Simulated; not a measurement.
# K2Se (Fm-3m): how far a G0W0 gap depends on its settings, part 2 of 2

Plane waves. The steps go on from the part before.

## Step 4: From LDA, 15 empty bands, 60 eV

File input.yaml:

```yaml
crystal:
  lattice:
    - [0.0, 3.8404986271, 3.8404986271]
    - [3.8404986271, 0.0, 3.8404986271]
    - [3.8404986271, 3.8404986271, 0.0]
  atoms:
    - { symbol: Se, position: [0.0, 0.0, 0.0] }
    - { symbol: K, position: [0.25, 0.25, 0.25] }
    - { symbol: K, position: [0.75, 0.75, 0.75] }
kpoints:
  mp_grid: { grid: [2, 2, 2] }
hamiltonian:
  xc: lda
scf:
  occupations: { method: fixed }
gw:
  n_empty_bands: 15
  ecut_chi: 60
  qp_bands: [v1, c1]
  qp_kpoints: band_edges
  screening: { model: contour_deformation }
```

Launch:

```
$ dft run input.yaml --threads 4 --pin off --max-ram 3686MiB --backend cpu --events-out ev --progress --plain --runs-dir out
```

The program printed:

```text
Warning: RAYON_NUM_THREADS=4 ignored (pool sized by the plan → 4); use --threads N
Engine: dft, aarch64-unknown-linux-gnu
Pseudopotentials: kind: paw
Pseudopotential: Se, paw, valence charge 16, recommended cutoff 420 eV (normal), Se.paw
Pseudopotential: K, paw, valence charge 9, recommended cutoff 420 eV (normal), K.paw
Functional definition: SPW92
  exchange = slater_x
  correlation = pw_c
Crystal: 3 atoms, lattice volume = 113.290 Å³
Basis set: ecut = 420 eV, 2229 PW (Γ)
Bands: 21, of which v1, the nominal top of the filled ones, is band 17 counted from 1 (16 counted from 0)
Symmetry: 48 space group operations
Space group: Fm-3m (ITA 225), of the structure as read, at distance tolerance 4.8e-5 Å
k-points: 3 of 8
Non-local potential: Se, projectors of the file, l = 0: 2, l = 1: 2, l = 2: 3, l = 3: 1
Non-local potential: K, projectors of the file, l = 0: 3, l = 1: 2, l = 2: 2
PAW form: soft (Blöchl's): semilocal exchange-correlation on the pseudo side does not see the compensation charge
PAW frozen core: Se, regenerated for the run's functional, and the local potential with it (the file was generated under x = pbe(κ = 0.804, μ = 0.2195149727645171), c = pbe(β = 0.06672455060314922))
PAW frozen core: K, regenerated for the run's functional, and the local potential with it (the file was generated under x = pbe(κ = 0.804, μ = 0.2195149727645171), c = pbe(β = 0.06672455060314922))
PAW one-centre angular grid: Se, 590 points (default); XC on 64 Gauss nodes
PAW one-centre angular grid: K, 110 points (default); XC on 64 Gauss nodes
Initial density: superposition of atomic densities (neutral atoms: chi_scale 0, normalization atom), corrected by the library's trained network
Initial wavefunctions: pseudopotential atomic-orbital guess
Functional: x = slater, c = lda
SCF iter   1: F=—  HF=-8379.014568 eV  |F-HF|=—  |Δ(HF+E_count)|=         —  Δρ=4.73e-3  dr2=1.37e-2  ethr=1.77e-3  ⟨swp⟩=4.7  Hψ=249  notcnv=0  defer=5
preconditioner: auto → none  [insulator: Δε(μ)=1.860 eV  Ē_g=13.601 eV  n_scr=14 (ndim 8)  ℏωp=15.6 eV  f_vac=0.194  ε∞_Penn≈2.3]
SCF iter   2: F=—  HF=-8379.009209 eV  |F-HF|=—  |Δ(HF+E_count)|=   5.36e-3  Δρ=2.05e-3  dr2=2.27e-3  ethr=4.04e-5  ⟨swp⟩=2.7  Hψ=122  notcnv=0  defer=5
SCF iter   3: F=—  HF=-8379.008626 eV  |F-HF|=—  |Δ(HF+E_count)|=   5.83e-4  Δρ=1.00e-3  dr2=4.40e-4  ethr=6.69e-6  ⟨swp⟩=2.3  Hψ=89  notcnv=0  defer=5
SCF iter   4: F=—  HF=-8379.008491 eV  |F-HF|=—  |Δ(HF+E_count)|=   1.35e-4  Δρ=1.24e-4  dr2=9.01e-6  ethr=1.29e-6  ⟨swp⟩=2.0  Hψ=75  notcnv=0  defer=3
SCF iter   5: F=—  HF=-8379.008489 eV  |F-HF|=—  |Δ(HF+E_count)|=   1.41e-6  Δρ=1.78e-5  dr2=2.04e-7  ethr=2.65e-8  ⟨swp⟩=2.3  Hψ=102  notcnv=0  defer=1
SCF iter   6: F=-8379.008489 eV  HF=-8379.008489 eV  |F-HF|=5.65e-9  |Δ(HF+E_count)|=   9.14e-9  Δρ=3.19e-6  dr2=5.76e-9  ethr=2.94e-10  ⟨swp⟩=4.7  Hψ=203  notcnv=0
SCF 1 converged in 6 iterations: F = -8379.008489 eV  dr2 = 5.76e-9
NSCF: frozen V_eff on 3 k-points
G₀W₀ screening: q 1/3
G₀W₀ screening: q 2/3
G₀W₀ screening: q 3/3
G₀W₀ self-energy: k 1/3
G₀W₀ self-energy: k 2/3
G₀W₀ self-energy: k 3/3
NSCF: frozen V_eff on 1 k-points
NSCF: frozen V_eff on 1 k-points
SCF converged after 6 iterations
Free energy (F): -8379.008489 eV
Harris-Foulkes:  -8379.008489 eV  (|F-HF|=5.65e-9)
Internal energy: -8379.008489 eV  (E = F + TS)
E sigma→0 (E₀):  -8379.008489 eV
Fermi energy:    2.584636 eV
--- Per-component energies (eV) ---
  E_band       = -653.229288
  E_kinetic    = 627.421689
  E_local      = -4298.227279  (includes V_loc(G=0)·N_el)
  E_nonlocal   = -558.782352
  E_hartree    = 1924.888708
  E_xc         = -369.941488
  E_vxc        = -426.106335  (∫ρ·V_xc dr)
  E_paw        = -3312.228046  (= ΣΔE_a)
  E_vpaw       = 152.687720  (= ΣTr[D̂ρ^β])
  E_aug_tail   = -0.000599  (compensation charges beyond the density's cutoff)
  E_ewald      = -2394.871485
  E_core_change = 2.732362  (= ΣΔE_core)
  E_smearing   = -0.000000  (= −TS)
  E_closure    = 0.000000  (closes the sum)
  Σ components = -8379.008489   (vs F -8379.008489, Δ=0.00e0)
--- Band table (eV) ---
  k-point 0: bands = ["-42.4171", "-42.4171", "-42.4171", "-42.4155", "-42.4155", "-26.5079", "-26.4501", "-10.2832", "-10.2832", "-10.2832", "-10.0958", "-10.0958", "-10.0958", "-7.4801", "2.4429", "2.4429", "2.4429", "4.4142", "7.6664", "7.6664", "9.6688"]
  k-point 1: bands = ["-42.4171", "-42.4171", "-42.4171", "-42.4155", "-42.4155", "-26.4783", "-26.4783", "-10.2831", "-10.2093", "-10.1996", "-10.1996", "-10.1911", "-10.1911", "-7.3106", "1.8712", "2.5509", "2.5509", "6.7818", "7.0423", "7.8766", "7.8766"]
  k-point 2: bands = ["-42.4171", "-42.4171", "-42.4171", "-42.4155", "-42.4155", "-26.4876", "-26.4684", "-10.4519", "-10.3307", "-10.3307", "-10.0669", "-10.0669", "-10.0430", "-7.2696", "1.7666", "2.5846", "2.5846", "5.7019", "7.2493", "8.7062", "8.8636"]
--- G₀W₀: contour deformation, 6 samples at zero and on the imaginary axis and 1 off it, 8 q-points, 15 empty bands' worth ---
  eigenvalues of the whole cell's RPA ε∞ on this k-mesh (on a slab, of 1 + 4πα/V) = 4.5936, 4.5936, 4.5936; static W/v taken at q = 0 is 0.217694
  gw.qp_kpoints: band_edges: 3 of 3 stored k-points solved, in 1 pass; an edge of the gap read off the rows below is read off those points alone
  `?` marks the rows in doubt; gw_qp.tsv's column doubts and the gw_qp event give each row's grounds
    ik  band        ε_KS         Σx   Σc(E_QP)       V_xc       Z   E_QP_lin       E_QP  E_QP is
     0    17      2.4429   -15.9576     2.9237   -12.9842  0.7256     2.3931     2.3932  root
     0    18      4.4142    -3.7084    -2.8641    -7.6258  0.7692     5.5341     5.4675  root
     1    17      2.5509   -16.3360     2.9515   -13.3413  0.7262     2.5076     2.5077  root
     1    18      6.7818    -4.1694    -3.0798    -8.6069  0.7675     8.2866     8.1393  root ?
     2    17      2.5846   -16.5002     2.9546   -13.4821  0.7268     2.5210     2.5213  root
     2    18      5.7019    -2.6929    -2.8135    -6.4709  0.7676     6.7223     6.6664  root
```

Run time: 1.7 s. Hardware: 4 threads of Arm Neoverse N1, shared host; peak memory 0.3 GiB.

On its 2×2×2 mesh the gap goes from 1.83 eV (LDA) to 2.95 eV, a shift of +1.12 eV, with 15 empty bands and a screening cutoff of 60 eV. The renormalisation factors Z of the two edge bands lie between 0.73 and 0.77.

## Step 5: From PBE, 150 empty bands, 100 eV

input.yaml: that of step 4 with these lines changed.

```diff
@@ -12,3 +12,3 @@
 hamiltonian:
-  xc: lda
+  xc: pbe
 scf:
@@ -16,4 +16,4 @@
 gw:
-  n_empty_bands: 15
-  ecut_chi: 60
+  n_empty_bands: 150
+  ecut_chi: 100
   qp_bands: [v1, c1]
```

Launch:

```
$ dft run input.yaml --threads 4 --pin off --max-ram 3686MiB --backend cpu --events-out ev --progress --plain --runs-dir out
```

The program printed:

```text
Warning: RAYON_NUM_THREADS=4 ignored (pool sized by the plan → 4); use --threads N
Engine: dft, aarch64-unknown-linux-gnu
Pseudopotentials: kind: paw
Pseudopotential: Se, paw, valence charge 16, recommended cutoff 420 eV (normal), Se.paw
Pseudopotential: K, paw, valence charge 9, recommended cutoff 420 eV (normal), K.paw
Functional definition: PBE
  parameter kappa = 0.804
  parameter beta = 0.06672455060314922
  exchange = pbe_x(kappa = kappa, mu = beta*pi^2/3)
  correlation = pbe_c(beta = beta)
Crystal: 3 atoms, lattice volume = 113.290 Å³
Basis set: ecut = 420 eV, 2229 PW (Γ)
Bands: 21, of which v1, the nominal top of the filled ones, is band 17 counted from 1 (16 counted from 0)
Symmetry: 48 space group operations
Space group: Fm-3m (ITA 225), of the structure as read, at distance tolerance 4.8e-5 Å
k-points: 3 of 8
Non-local potential: Se, projectors of the file, l = 0: 2, l = 1: 2, l = 2: 3, l = 3: 1
Non-local potential: K, projectors of the file, l = 0: 3, l = 1: 2, l = 2: 2
PAW form: soft (Blöchl's): semilocal exchange-correlation on the pseudo side does not see the compensation charge
PAW one-centre angular grid: Se, 590 points (default); XC on 64 Gauss nodes
PAW one-centre angular grid: K, 110 points (default); XC on 64 Gauss nodes
Initial density: superposition of atomic densities (neutral atoms: chi_scale 0, normalization atom), corrected by the library's trained network
Initial wavefunctions: pseudopotential atomic-orbital guess
Functional: x = pbe(κ = 0.804, μ = 0.2195149727645171), c = pbe(β = 0.06672455060314922)
SCF iter   1: F=—  HF=-8547.871419 eV  |F-HF|=—  |Δ(HF+E_count)|=         —  Δρ=1.86e-3  dr2=1.06e-2  ethr=1.77e-3  ⟨swp⟩=4.7  Hψ=249  notcnv=0  defer=5
preconditioner: auto → none  [insulator: Δε(μ)=2.166 eV  Ē_g=13.923 eV  n_scr=14 (ndim 8)  ℏωp=15.6 eV  f_vac=0.194  ε∞_Penn≈2.3]
SCF iter   2: F=—  HF=-8547.867879 eV  |F-HF|=—  |Δ(HF+E_count)|=   3.54e-3  Δρ=8.78e-4  dr2=1.12e-3  ethr=3.10e-5  ⟨swp⟩=2.7  Hψ=109  notcnv=0  defer=5
SCF iter   3: F=—  HF=-8547.867567 eV  |F-HF|=—  |Δ(HF+E_count)|=   3.12e-4  Δρ=2.57e-4  dr2=1.00e-4  ethr=3.31e-6  ⟨swp⟩=2.3  Hψ=118  notcnv=0  defer=5
SCF iter   4: F=—  HF=-8547.867634 eV  |F-HF|=—  |Δ(HF+E_count)|=   6.69e-5  Δρ=6.66e-5  dr2=5.30e-6  ethr=2.95e-7  ⟨swp⟩=2.0  Hψ=99  notcnv=0  defer=5
SCF iter   5: F=—  HF=-8547.867638 eV  |F-HF|=—  |Δ(HF+E_count)|=   3.51e-6  Δρ=1.25e-5  dr2=2.15e-7  ethr=1.56e-8  ⟨swp⟩=2.3  Hψ=100  notcnv=0  defer=1
SCF iter   6: F=-8547.867638 eV  HF=-8547.867638 eV  |F-HF|=2.37e-8  |Δ(HF+E_count)|=   5.37e-7  Δρ=2.41e-6  dr2=5.70e-9  ethr=2.94e-10  ⟨swp⟩=5.3  Hψ=232  notcnv=0
SCF 1 converged in 6 iterations: F = -8547.867638 eV  dr2 = 5.70e-9
NSCF: frozen V_eff on 3 k-points
G₀W₀ screening: q 1/3
G₀W₀ screening: q 2/3
G₀W₀ screening: q 3/3
G₀W₀ self-energy: k 1/3
G₀W₀ self-energy: k 2/3
G₀W₀ self-energy: k 3/3
NSCF: frozen V_eff on 1 k-points
NSCF: frozen V_eff on 1 k-points
SCF converged after 6 iterations
Free energy (F): -8547.867638 eV
Harris-Foulkes:  -8547.867638 eV  (|F-HF|=2.37e-8)
Internal energy: -8547.867638 eV  (E = F + TS)
E sigma→0 (E₀):  -8547.867638 eV
Fermi energy:    2.885804 eV
--- Per-component energies (eV) ---
  E_band       = -643.487034
  E_kinetic    = 628.559332
  E_local      = -4287.030129  (includes V_loc(G=0)·N_el)
  E_nonlocal   = -570.766072
  E_hartree    = 1927.024541
  E_xc         = -375.863265
  E_vxc        = -429.695430  (∫ρ·V_xc dr)
  E_paw        = -3474.919972  (= ΣΔE_a)
  E_vpaw       = 161.398679  (= ΣTr[D̂ρ^β])
  E_aug_tail   = -0.000588  (compensation charges beyond the density's cutoff)
  E_ewald      = -2394.871485
  E_smearing   = -0.000000  (= −TS)
  E_closure    = 0.000000  (closes the sum)
  Σ components = -8547.867638   (vs F -8547.867638, Δ=0.00e0)
--- Band table (eV) ---
  k-point 0: bands = ["-41.8843", "-41.8843", "-41.8843", "-41.8827", "-41.8827", "-26.5435", "-26.4896", "-10.1184", "-10.1184", "-10.1184", "-9.9420", "-9.9420", "-9.9420", "-7.1052", "2.7506", "2.7506", "2.7506", "5.0023", "8.1466", "8.1466", "10.1586"]
  k-point 1: bands = ["-41.8843", "-41.8843", "-41.8843", "-41.8827", "-41.8827", "-26.5160", "-26.5159", "-10.1137", "-10.0483", "-10.0396", "-10.0396", "-10.0315", "-10.0315", "-6.9468", "2.2194", "2.8533", "2.8533", "7.3468", "7.5692", "8.3641", "8.3641"]
  k-point 2: bands = ["-41.8843", "-41.8843", "-41.8843", "-41.8827", "-41.8827", "-26.5246", "-26.5067", "-10.2726", "-10.1630", "-10.1630", "-9.9148", "-9.9148", "-9.8921", "-6.9070", "2.1187", "2.8858", "2.8858", "6.2290", "7.7798", "9.2148", "9.3907"]
--- G₀W₀: contour deformation, 6 samples at zero and on the imaginary axis and 1 off it, 8 q-points, 150 empty bands' worth ---
  eigenvalues of the whole cell's RPA ε∞ on this k-mesh (on a slab, of 1 + 4πα/V) = 3.9519, 3.9519, 3.9519; static W/v taken at q = 0 is 0.253043
  bands read: the sum over 167 bands ends inside a degenerate multiplet in 2 slots, whose members it reads at an even weight; the widest, k=1: bands 167 to 168 (counted from 1) at 1/2 each
  gw.qp_kpoints: band_edges: 3 of 3 stored k-points solved, in 1 pass; an edge of the gap read off the rows below is read off those points alone
    ik  band        ε_KS         Σx   Σc(E_QP)       V_xc       Z   E_QP_lin       E_QP  E_QP is
     0    17      2.7506   -15.9929     2.2418   -12.7337  0.7304     1.6852     1.7332  root
     0    18      5.0023    -3.6312    -3.1590    -7.0161  0.7801     5.2297     5.2281  root
     1    17      2.8533   -16.3447     2.2566   -13.0719  0.7305     1.7896     1.8371  root
     1    18      7.3468    -4.0990    -3.4981    -8.0267  0.7729     7.7831     7.7764  root
     2    17      2.8858   -16.4982     2.2650   -13.2040  0.7309     1.8079     1.8567  root
     2    18      6.2290    -2.6688    -3.0972    -5.9552  0.7780     6.4194     6.4182  root
```

It took 4.8 s on 4 threads of Arm Neoverse N1, shared host; peak memory 0.48 GiB.

On its 2×2×2 mesh the gap goes from 2.12 eV (PBE) to 3.37 eV, a shift of +1.25 eV, with 150 empty bands and a screening cutoff of 100 eV. The renormalisation factors Z of the two edge bands lie between 0.73 and 0.78.

## Step 6: Results

The summary covers parts 1 to 2.

| start | potentials | frequencies | empty bands | cutoff (eV) | mesh | Kohn-Sham gap (eV) | G0W0 gap (eV) |
| --- | --- | --- | --- | --- | --- | --- | --- |
| HSE06 | PAW | full | 90 | 60 | 2×2×2 | 3.02 | 3.85 |
| LDA | PAW | full | 60 | 80 | 2×2×2 | 1.83 | 3.00 |
| LDA | PAW | full | 15 | 60 | 2×2×2 | 1.83 | 2.95 |
| PBE | PAW | full | 150 | 100 | 2×2×2 | 2.12 | 3.37 |

Gaps are those on each run's own mesh.

**Reading.** Over the runs in the table the G0W0 gap on the mesh spans 2.95 to 3.85 eV, and the shift from the starting levels +0.83 to +1.25 eV; where more than one setting differs between two runs, no single one explains their difference. G0W0 values are finite-basis, finite-mesh values.
